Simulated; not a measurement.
**Bi started on a Ti site and a Ba vacancy, 3.44 Å apart on the ideal sites in cubic perovskite BaTiO3, 39 atoms, charge +1**

Level of theory: DFT, PBEsol, PAW, plane waves.

Command:

```sh
dft run in.yaml --threads 7 --pin off --max-ram 13300MiB --runs-dir r --events-out ev --progress --plain
```

The input less its lattice and atoms (starting moments on atoms near the defect: 2 μB in all):

```yaml
crystal:
  symmetry: { detect: false }
kpoints:
  mp_grid: { grid: [1, 1, 1], shift: [0.25, 0.25, 0.25] }
hamiltonian:
  xc: pbesol
total_charge: 1
magnetization:
  spin_polarized: true
scf:
  occupations: { method: fermi_dirac, width: 0.01 }
relax:
  f_tol: 0.03
  max_steps: 80
  escape_saddle: false
  adjacent_minimum: "off"
output:
  forces: true
  eigenvalues: true
  populations: true
  charged_corrections: { epsilon: 300 }
```

Start:

```xyz
39
Lattice="7.9404 0.0000 0.0000 0.0000 7.9404 0.0000 0.0000 0.0000 7.9404" Properties=species:S:1:pos:R:3 pbc="T T T"
Ba    7.9284    7.9264    3.9898
Ba    0.0122    3.9835    7.9353
Ba    7.9142    3.9598    3.9689
Ba    3.9538    7.9320    7.9344
Ba    3.9645    0.0082    3.9525
Ba    3.9812    3.9826    0.0007
Ba    3.9905    3.9662    3.9761
Bi    1.9578    1.9799    1.9812
Ti    2.0421    1.9653    5.9366
Ti    1.9899    5.9440    2.0027
Ti    1.9946    5.9441    5.9563
Ti    5.9630    1.9610    1.9904
Ti    5.9351    1.9944    5.9379
Ti    5.9701    5.9105    1.9766
Ti    5.9482    5.9574    5.9468
O     1.9567    1.9419    7.9285
O     1.9638    2.0114    3.9972
O     1.9945    5.9649    7.9196
O     1.9771    5.9602    3.9922
O     5.9439    1.9609    0.0068
O     5.9395    1.9844    3.9475
O     5.9513    5.9602    7.9133
O     5.9439    5.9820    3.9405
O     7.9229    2.0011    1.9883
O     7.9215    2.0033    5.9236
O     7.9172    5.9491    2.0142
O     7.9368    5.9433    5.9636
O     3.9629    1.9845    2.0122
O     3.9629    1.9632    5.9661
O     3.9258    5.9655    1.9985
O     3.9617    5.9392    5.9413
O     1.9900    0.0163    2.0007
O     2.0033    0.0089    5.9686
O     2.0107    3.9668    1.9881
O     1.9764    3.9552    5.9569
O     5.9299    0.0193    2.0167
O     5.9520    0.0157    5.9745
O     5.9315    3.9910    1.9736
O     5.9527    3.9640    5.9311
```

Steps:

| step | energy less the first (eV) | largest force component (eV/Å) |
| --- | --- | --- |
| start | 0.000 | 3.055 |
| 1 | -0.565 | 1.197 |
| 2 | -1.072 | 0.747 |
| 3 | -1.141 | 0.197 |
| 4 | -1.152 | 0.409 |
| 5 | -1.182 | 0.141 |
| 6 | -1.192 | 0.030 |

A structure on the way, about -1.07 eV from the start:

```
Ba Bi Ti O
1.0
     7.94042    0.00000    0.00000
     0.00000    7.94042    0.00000
     0.00000    0.00000    7.94042
Ba Bi Ti O
7 1 7 24
Direct
  0.99645 0.99589 0.50131
  0.99506 0.50091 0.99502
  0.99427 0.50628 0.50402
  0.50138 0.99529 0.99480
  0.50540 0.99072 0.50481
  0.50483 0.50524 0.99263
  0.50713 0.51026 0.50530
  0.24644 0.24686 0.24652
  0.25094 0.25180 0.75006
  0.25460 0.75060 0.24841
  0.23916 0.75645 0.75653
  0.75130 0.23673 0.23969
  0.75635 0.24647 0.74915
  0.75947 0.75122 0.24402
  0.76495 0.76312 0.76201
  0.25274 0.25385 0.98806
  0.24621 0.24816 0.50742
  0.25010 0.74472 0.99742
  0.24664 0.74747 0.49963
  0.74454 0.25151 0.00167
  0.74757 0.24811 0.50460
  0.74767 0.74897 0.99949
  0.75000 0.75296 0.50082
  0.98675 0.25650 0.25747
  0.99583 0.25149 0.74631
  0.99514 0.74602 0.25242
  0.99803 0.74749 0.74841
  0.50623 0.24966 0.25108
  0.49749 0.24805 0.74898
  0.49482 0.74869 0.24837
  0.49767 0.75031 0.75079
  0.25337 0.98846 0.25630
  0.25043 0.99642 0.74575
  0.24535 0.50671 0.24732
  0.24657 0.49785 0.74829
  0.74491 0.99980 0.25296
  0.74876 0.99873 0.75007
  0.74696 0.50496 0.24922
  0.75147 0.49776 0.75298
```

End:

```xyz
39
Lattice="7.9404 0.0000 0.0000 0.0000 7.9404 0.0000 0.0000 0.0000 7.9404" Properties=species:S:1:pos:R:3 pbc="T T T"
Ba    7.9190    7.9192    4.0010
Ba    7.9179    3.9978    7.9204
Ba    7.9090    3.9927    3.9925
Ba    3.9933    7.9140    7.9164
Ba    4.0026    7.9210    3.9931
Ba    4.0033    3.9913    7.9234
Ba    4.0273    3.9955    3.9968
Bi    1.9387    1.9444    1.9455
Ti    2.0320    2.0351    5.9613
Ti    2.0317    5.9606    2.0347
Ti    1.9567    6.0437    6.0469
Ti    5.9740    1.8708    1.8736
Ti    6.0369    1.9751    5.9358
Ti    6.0396    5.9325    1.9803
Ti    6.0356    6.0410    6.0439
O     1.9949    2.0117    7.8488
O     1.9520    1.9608    4.0217
O     1.9958    5.9114    7.9012
O     1.9611    5.9276    3.9307
O     5.9085    2.0103    0.0205
O     5.9380    1.9776    4.0268
O     5.9128    5.9378    7.9188
O     5.9508    5.9670    3.9512
O     7.8375    2.0626    2.0628
O     7.9014    1.9887    5.9403
O     7.9029    5.9365    1.9905
O     7.9176    5.9230    5.9230
O     4.0193    2.0068    2.0089
O     3.9267    1.9625    5.9518
O     3.9266    5.9521    1.9607
O     3.9395    5.9460    5.9469
O     1.9942    7.8483    2.0148
O     1.9946    7.8999    5.9124
O     1.9545    4.0197    1.9637
O     1.9572    3.9304    5.9286
O     5.9102    0.0196    2.0122
O     5.9120    7.9187    5.9398
O     5.9363    4.0244    1.9802
O     5.9523    3.9514    5.9681
```

Self-consistency was reached.

Time: 77 s of wall time on 7 threads of a Neoverse-V2 processor, on a host shared with other runs; peak host memory 1.6 GiB.

(1) How much energy did the relaxation gain, and which atom moved most?

The moment started at 2 μB and ended at 2.0 μB; no other spin state is shown. The one k point has no symmetry partners, which can distort the end along one axis.

Results:

(1) 1.19 eV in 6 steps, from a start with small random displacements (the gain also holds any tilting of the ideal host); atom 15 (Ti) moved 0.16 Å, the median atom 0.06 Å (drift of the whole cell removed).
